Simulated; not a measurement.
**WO3 — quadrupolar parameters**

The cell is a measured structure from the Crystallography Open Database (COD) whose atoms were relaxed with PBE, the cell held.

```yaml
crystal:
  lattice:
    - [7.29800, 0.00000, 0.00000]
    - [-3.64900, 6.32025, 0.00000]
    - [0.00000, 0.00000, 3.89900]
  atoms:
    - { symbol: W, position: [0.50000, 0.00000, 0.00000] }
    - { symbol: W, position: [0.50000, 0.50000, 0.00000] }
    - { symbol: W, position: [0.00000, 0.50000, 0.00000] }
    - { symbol: O, position: [0.50000, 0.00000, 0.50000] }
    - { symbol: O, position: [0.50000, 0.50000, 0.50000] }
    - { symbol: O, position: [0.00000, 0.50000, 0.50000] }
    - { symbol: O, position: [0.21157, 0.42313, 0.00000] }
    - { symbol: O, position: [0.78843, 0.21157, 0.00000] }
    - { symbol: O, position: [0.57687, 0.78843, 0.00000] }
    - { symbol: O, position: [0.78843, 0.57687, 0.00000] }
    - { symbol: O, position: [0.21157, 0.78843, 0.00000] }
    - { symbol: O, position: [0.42313, 0.21157, 0.00000] }
```

Atom numbers follow the list; atoms alike are taken as one site, whose name carries the number of the first.

Computed with an electronic-structure code: DFT, PBE, plane waves and PAW, with spin–orbit coupling, 420 eV cutoff, Γ-centred 4×4×6 k-points, Fermi–Dirac smearing 0.02 eV.

Conventions: |V_zz| ≥ |V_yy| ≥ |V_xx|, η = (V_xx − V_yy)/V_zz, C_Q = eQV_zz/h. Directions are in the Cartesian axes of the cell vectors above, for the atom listed; none is given where the gradient is under 0.02 or η is above 0.95.

```json
{"site": "W", "first atom": "1", "first shell": "6 O at 1.89–1.95 Å", "V_zz (10²¹ V/m²)": "18.93", "η": "0.53", "direction of V_zz (x, y, z)": "0.00 0.00 1.00"}
{"site": "O4", "first atom": "4", "first shell": "2 W at 1.95 Å, angle 180°", "V_zz (10²¹ V/m²)": "4.52", "η": "0.01", "direction of V_zz (x, y, z)": "0.00 0.00 1.00"}
{"site": "O7", "first atom": "7", "first shell": "2 W at 1.89 Å, angle 150°", "V_zz (10²¹ V/m²)": "2.09", "η": "0.15", "direction of V_zz (x, y, z)": "1.00 0.00 0.00"}
```

At O4 V_zz points along the line of its two bonds (within 1°). At O7 V_zz runs parallel to the line that joins its two neighbours (within 1°).

At this cell the PBE pressure is 2.7 GPa (principal stresses up to 9 GPa in size), so it isn't the equilibrium cell of PBE.

The run behind this (12 atoms in its input) took 1.7 min (wall time) on one thread of Arm Neoverse V2. The command was `dft run input.yaml --threads 1 --pin off --max-ram 2560MiB --backend cpu --events-out ev --progress --plain --runs-dir out`. The host was shared, so the time is rough. The program was a development build.
